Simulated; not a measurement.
The calculation used an electronic-structure code, DFT PBE, scalar-relativistic, plane waves, PAW. Settings: cutoff 420 eV, Γ-centred meshes spaced at most about 0.3 Å⁻¹, and about 0.25 Å⁻¹ or finer for metals (2π included), Gaussian smearing. No spin polarisation.

All energies are static (0 K, no zero-point motion).

Task: Order these relaxed structures of Na2Al2O by energy, lowest first, with the energy over the lowest of them.
A.

```
Na Al O
1.0
     3.01707    0.00000    0.00000
    -1.50854    2.61286    0.00000
     0.00000    0.00000   11.35229
Na Al O
2 2 1
Direct
  0.66667 0.33333 0.36357
  0.33333 0.66667 0.63643
  0.66667 0.33333 0.87600
  0.33333 0.66667 0.12400
  0.00000 0.00000 0.00000
```

B.

```
Na Al O
1.0
     4.51270    0.00000    0.00000
    -2.25635    3.90812    0.00000
     0.00000    0.00000    5.32306
Na Al O
2 2 1
Direct
  0.33333 0.66667 0.28769
  0.33333 0.66667 0.71231
  0.66667 0.33333 0.00000
  0.00000 0.00000 0.00000
  0.00000 0.00000 0.50000
```

C.

```
Na Al O
1.0
     4.26306    0.00000    0.00000
     0.00000    4.26306    0.00000
     0.00000    0.00000    8.06146
Na Al O
2 2 1
Direct
  0.00000 0.50000 0.50000
  0.50000 0.00000 0.50000
  0.50000 0.50000 0.16062
  0.50000 0.50000 0.83938
  0.00000 0.00000 0.50000
```

D.

```
Na Al O
1.0
     4.34825    0.00000    0.00000
    -2.17412    3.76569    0.00000
     0.00000    0.00000    6.95091
Na Al O
2 2 1
Direct
  0.33333 0.66667 0.00000
  0.66667 0.33333 0.00000
  0.33333 0.66667 0.50000
  0.66667 0.33333 0.50000
  0.00000 0.00000 0.00000
```

Result: A (0 meV/atom), B (342 meV/atom), D (434 meV/atom), C (661 meV/atom). Forms: A P-3m1; B P-6m2; D P6/mmm; C P4/mmm. All come from invented guesses.

Cells relaxed within their symmetry can be saddle points. Some types were kept out of the candidates beforehand, so the set may lack a known form.
